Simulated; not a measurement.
**ThS (rocksalt): response to moved atoms and strain**

Aim: move atoms of ThS (rocksalt) or strain its cell, and read the forces, the stress and the rise in energy.

Method: DFT PBE with spin–orbit coupling, plane waves, PAW.

2 further runs of the same task are left out: 1 for a known fault of the program, 1 set aside as unsound or not needed.

## Step 1: Starting point

Symmetry: Fm-3m, No. 225, cubic system. The conventional cell has a = 5.714 Å, b = 5.714 Å, c = 5.714 Å, α = 90.00°, β = 90.00°, γ = 90.00°. Th (site symmetry m-3m) has 6 S at 2.86 Å as nearest neighbours. S (site symmetry m-3m) has 6 Th at 2.86 Å as nearest neighbours.

Coordinates:

```cif
data_structure
_symmetry_space_group_name_H-M 'Fm-3m'
_symmetry_Int_Tables_number 225
_cell_length_a 5.7136
_cell_length_b 5.7136
_cell_length_c 5.7136
_cell_angle_alpha 90.000
_cell_angle_beta 90.000
_cell_angle_gamma 90.000
_cell_volume 186.52
loop_
_atom_site_label
_atom_site_type_symbol
_atom_site_symmetry_multiplicity
_atom_site_Wyckoff_symbol
_atom_site_fract_x
_atom_site_fract_y
_atom_site_fract_z
_atom_site_occupancy
Th1 Th 4 b 0.50000 0.00000 0.00000 1
S1 S 4 a 0.00000 0.00000 0.00000 1
```

This cell comes from an earlier session at PBE with spin–orbit coupling: 23.315 Å³/atom at -0.09 GPa, on a 10×10×10 mesh.

The changes: atom 2 (S) moved 0.05 Å along y; strain e3 = -0.02, atoms carried along.

## Step 2: Atom 2 (S) moved 0.05 Å along y

Input file input.yaml:

```yaml
crystal:
  lattice:
    - [0.0, 2.8567909651, 2.8567909651]
    - [2.8567909651, 0.0, 2.8567909651]
    - [2.8567909651, 2.8567909651, 0.0]
  atoms:
    - { symbol: Th, position: [0.5, 0.5, 0.5] }
    - { symbol: S, position: [0.0087510778, -0.0087510778, 0.0087510778] }
basis:
  ecutwfc: 420
  ecutrho_ratio: 4
kpoints:
  mp_grid: { grid: [10, 10, 10] }
hamiltonian:
  xc: pbe
scf:
  occupations: { method: gaussian, width: 0.05 }
output:
  forces: true
  stress: true
  eigenvalues: true
  populations: true
  hubbard: { sites: [{ species: Th, l: f }] }
  write_density: true
  write_potential: true
  elf: true
  volumetric_format: npy
magnetization:
  noncollinear: true
  spin_orbit: true
```

Run with:

```console
$ dft run input.yaml --threads 4 --pin off --max-ram 8192MiB --backend cpu --events-out ev --progress --plain --runs-dir out
```

What it wrote, cut to the lines that bear on the results:

```text
Warning: RAYON_NUM_THREADS=4 ignored (pool sized by the plan → 4); use --threads N
Th: projections on atomic orbitals take those of the free atom [Xe 4f14 5d10] 5f0 6s2 6p6 6d2 7s2, of charge +0.00 (hamiltonian.pseudopotentials.projection_atoms); the dataset's partial waves leave at most 4.1e-5 of an orbital's norm unspanned inside its sphere
[...]
Pseudopotentials: kind: paw_fr
Pseudopotential: Th, paw_fr, valence charge 12, recommended cutoff 420 eV (normal), Th.paw#standard-fr
Pseudopotential: S, paw_fr, valence charge 6, recommended cutoff 420 eV (normal), S.paw#standard-fr
Functional definition: PBE
[...]
non-collinear run that drives no moment, with spin-orbit: no starting moment large enough to seed its density (crystal.atoms[].spin), no starting occupations that ask for one, no magnetisation constraint and no magnetic field, so the semilocal B_xc is pinned to zero
Crystal: 2 atoms, lattice volume = 46.630 Å³
Basis set: ecut = 420 eV, 941 PW (Γ), exchange–correlation on 60×60×60 points (8 copies of the dense FFT grid, shifted against one another)
Bands: 26, of which v1, the nominal top of the filled ones, is band 18 counted from 1 (17 counted from 0)
Symmetry: 8 space group operations + 8 with time reversal
Magnetic group: BNS 107.228 (UNI 888), of the structure as read, at distance tolerance 3.6e-5 Å
k-points: 102 of 1000 (time reversal used)
Projection manifold: j_resolved (fully-relativistic pseudo-atomic orbitals)
[...]
SCF iter   7: F=-14212.688105 eV  HF=-14212.688105 eV  |F-HF|=7.53e-9  |Δ(HF+E_count)|=   1.01e-7  Δρ=6.51e-6  dr2=1.74e-8  dr2_m=0.00e0 (ungated)  ethr=5.56e-10  |M|=0.00e0 ∫|m|=0.00e0 μB  |m|>n=0.0e0 m-floor=0.0e0 τ_xc=0.0e0  ⟨swp⟩=16.1  Hψ=20016  notcnv=0
[...]
SCF converged after 7 iterations
Magnetization: |M| = 0.0000 μB,  M = (+0.0000, +0.0000, +0.0000) μB
Absolute magnetization: 0.0000 μB (∫|m|)
  site 0: m = (+0.0000, +0.0000, +0.0000) μB, |m| = 0.0000 μB  (R = 1.16 Å)
  site 1: m = (+0.0000, +0.0000, +0.0000) μB, |m| = 0.0000 μB  (R = 1.16 Å)
Free energy (F): -14212.688105 eV
[...]
E sigma→0 (E₀):  -14212.687157 eV
Entropy (-TS):   -0.001895 eV (-0.948 meV/atom)
Fermi energy:    14.966548 eV
[...]
--- Forces (eV/Å), atoms counted from 1 ---
  atom   1  Th     0.00000000     0.39934525     0.00000000
  atom   2  S     -0.00000000    -0.39934093     0.00000000
[...]
--- Stress (GPa, compression-positive) ---
       -0.084286      -0.000000       0.000000
       -0.000000       0.228057       0.000000
        0.000000       0.000000      -0.084286
  P = ⅓ Tr σ = 0.0198 GPa (0.198 kbar)
--- Band table (eV; the first three rows and the last of 102) ---
[... band rows left out ...]
[...]
--- Löwdin populations: 2 sites ---
  site symbol       q [e]
     0     Th     11.9662
     1      S      5.9193
  spilling = 0.006366 (of n_electrons = 18.000000)
--- Occupation matrices: 1 shell (Löwdin-built; ε = 2.00e-2, provisional) ---
  Th0 f_5F: site group C4v (4mm)
  Th0 f_5F spinor Tr n = 0.7025  λ = 0.032 0.032 0.032 0.032 0.034 0.034 0.049 0.049 0.060 0.060 0.073 0.073 0.073 0.073  [14× z3 0.14 (T1u 0.43) E3/2(0.57)]
  Tr n, λ and their labels are of the run-group-symmetrised matrices; stabiliser: 16 of 16 elements of G0×{1,Θ} (closed), max defect 3.3e-16 at τ = 4.2e-3
```

Wall time 8.9 s (4 threads of Arm Neoverse V2, shared host); peak memory 0.69 GiB.

In short: volume 23.315 Å³/atom, pressure 0.02 GPa, metallic.

Forces on the atoms, as numbers:

```tsv
atom	x (eV/Å)	y (eV/Å)	z (eV/Å)
Th1	0.000	0.399	0.000
S2	0.000	-0.399	0.000
```

The maps below are laid out on this run's own conventional cell (a, b, c = 4.040, 4.040, 5.714 Å).

Density in a lattice plane of the grid's cell (edges 4.04 and 5.71 Å, at 0.000 of the third edge), which holds Th and S.

Ten even steps from '0' (0.00 e/Å³) to '9' (1.58 e/Å³):
```
4565210000012565
7653210000012356
4432100000001234
2211000000000112
1111000000000111
3321100000001123
7753110000011357
9996310000013699
5698421000124896
3589521000125985
5698421000124896
9996310000013699
7753110000011357
3321100000001123
2211000000000112
3221100000001122
5542110000011245
7764210000012467
2465311000113564
0365311000113563
```
Columns run along the first of these edges and rows up along the second, over one cell in 16 and 20 even steps from the bottom left corner. Atoms in the plane (fractional): Th at (0.00, 0.50), S at (0.00, 0.01).

ELF in the same plane.

Ten even steps from ' ' (0.02) to '@' (0.84):
```
::++%%@@@@**--......--**@@@@%%++
@@@@@@@@%%++--::..::--++%%@@@@@@
@@@@@@%%**==--::::::--==**%%@@@@
++++++==----::::--::::----==++++
::::......::::------::::......::
++==--::....::::::::::....::--==
%%%%%%**==::..::::::..::==**%%@@
##%%@@@@##--..........--**@@@@%%
  ::##@@%%--..........--%%@@##::
    ++@@%%==..........==%%@@++  
  ::##@@%%==..........==%%@@##::
##%%@@@@##--..........--##@@@@%%
%%%%%%**--::..::::::..::--**%%%%
====--::....::::--::::....::--==
::::::::::::::------::::::::::::
####**++==--::::::::::--==++**##
@@@@@@%%##==--::::::--==##%%@@@@
##%%@@@@%%**--::..::--**%%@@@@%%
..--%%@@@@**--......--**@@@@%%--
  ..##@@@@##--......--##@@@@##..
```
Columns run along the first of these edges and rows up along the second, over one cell in 16 and 20 even steps from the bottom left corner. Atoms in the plane (fractional): Th at (0.00, 0.50), S at (0.00, 0.01).

Both are smooth fields of the valence electrons: close to the nuclei they are not physical.

Maxima of ELF outside the ion cores: 0.85 in the shell around S, 0.8 Å from S.

## Step 3: Strain e3 = -0.02, atoms carried along

Input file input.yaml:

```yaml
crystal:
  lattice:
    - [0.0, 2.8567909651, 2.7996551458]
    - [2.8567909651, 0.0, 2.7996551458]
    - [2.8567909651, 2.8567909651, 0.0]
  atoms:
    - { symbol: Th, position: [0.5, 0.5, 0.5] }
    - { symbol: S, position: [0.0, 0.0, 0.0] }
basis:
  ecutwfc: 420
  ecutrho_ratio: 4
kpoints:
  mp_grid: { grid: [10, 10, 10] }
hamiltonian:
  xc: pbe
scf:
  occupations: { method: gaussian, width: 0.05 }
output:
  forces: true
  stress: true
  eigenvalues: true
  populations: true
  hubbard: { sites: [{ species: Th, l: f }] }
magnetization:
  noncollinear: true
  spin_orbit: true
```

Run with:

```console
$ dft run input.yaml --threads 4 --pin off --max-ram 8192MiB --backend cpu --events-out ev --progress --plain --runs-dir out
```

What it wrote, cut to the lines that bear on the results:

```text
Warning: RAYON_NUM_THREADS=4 ignored (pool sized by the plan → 4); use --threads N
Th: projections on atomic orbitals take those of the free atom [Xe 4f14 5d10] 5f0 6s2 6p6 6d2 7s2, of charge +0.00 (hamiltonian.pseudopotentials.projection_atoms); the dataset's partial waves leave at most 4.1e-5 of an orbital's norm unspanned inside its sphere
[...]
Pseudopotentials: kind: paw_fr
Pseudopotential: Th, paw_fr, valence charge 12, recommended cutoff 420 eV (normal), Th.paw#standard-fr
Pseudopotential: S, paw_fr, valence charge 6, recommended cutoff 420 eV (normal), S.paw#standard-fr
Functional definition: PBE
[...]
non-collinear run that drives no moment, with spin-orbit: no starting moment large enough to seed its density (crystal.atoms[].spin), no starting occupations that ask for one, no magnetisation constraint and no magnetic field, so the semilocal B_xc is pinned to zero
[...]
Fermi energy:    15.278153 eV
[...]
--- Forces (eV/Å), atoms counted from 1 ---
  atom   1  Th     0.00000000    -0.00000000     0.00000000
  atom   2  S     -0.00000000     0.00000000    -0.00000000
[...]
--- Stress (GPa, compression-positive) ---
        0.434455       0.000000       0.000000
        0.000000       0.434455       0.000000
        0.000000      -0.000000       6.786138
  P = ⅓ Tr σ = 2.5517 GPa (25.517 kbar)
--- Band table (eV; the first three rows and the last of 102) ---
[... band rows left out ...]
[...]
--- Löwdin populations: 2 sites ---
  site symbol       q [e]
     0     Th     11.9912
     1      S      5.8930
  spilling = 0.006428 (of n_electrons = 18.000000)
--- Occupation matrices: 1 shell (Löwdin-built; ε = 2.00e-2, provisional) ---
  Th0 f_5F: site group D4h (4/mmm)
  Th0 f_5F spinor Tr n = 0.7114  λ = 0.031 0.031 0.033 0.033 0.035 0.035 0.049 0.049 0.061 0.061 0.071 0.071 0.076 0.076  [14× z3 0.14 (T1u 0.43) E3/2u(0.57)]
  Tr n, λ and their labels are of the run-group-symmetrised matrices; stabiliser: 32 of 32 elements of G0×{1,Θ} (closed), max defect 2.9e-16 at τ = 4.2e-3
```

Run time: 6 s. Hardware: 4 threads of Arm Neoverse V2, shared host; peak memory 0.66 GiB.

This gives: volume 22.849 Å³/atom, pressure 2.55 GPa, metallic.

## Step 4: The distortions side by side

| change | change of free energy (meV/atom) | largest force (eV/Å) | largest change of stress (GPa) |
| --- | --- | --- | --- |
| atom 2 (S) moved 0.05 Å along y | 4.98 | 0.399 | 0.32 |
| strain e3 = -0.02, atoms carried along | 9.36 | 0.000 | 6.88 |

Moving atom 2 by 0.05 Å meets a restoring force of 0.399 eV/Å along the move, a force constant of about 8.0 eV/Å². The strain e3 = -0.02 changes that stress component by +6.88 GPa (compression positive), a ratio of 344 GPa; that is a secant over a finite strain with the atoms carried along, not the elastic constant. No change lowers the energy by more than 0.5 meV/atom; other distortions weren't tried.
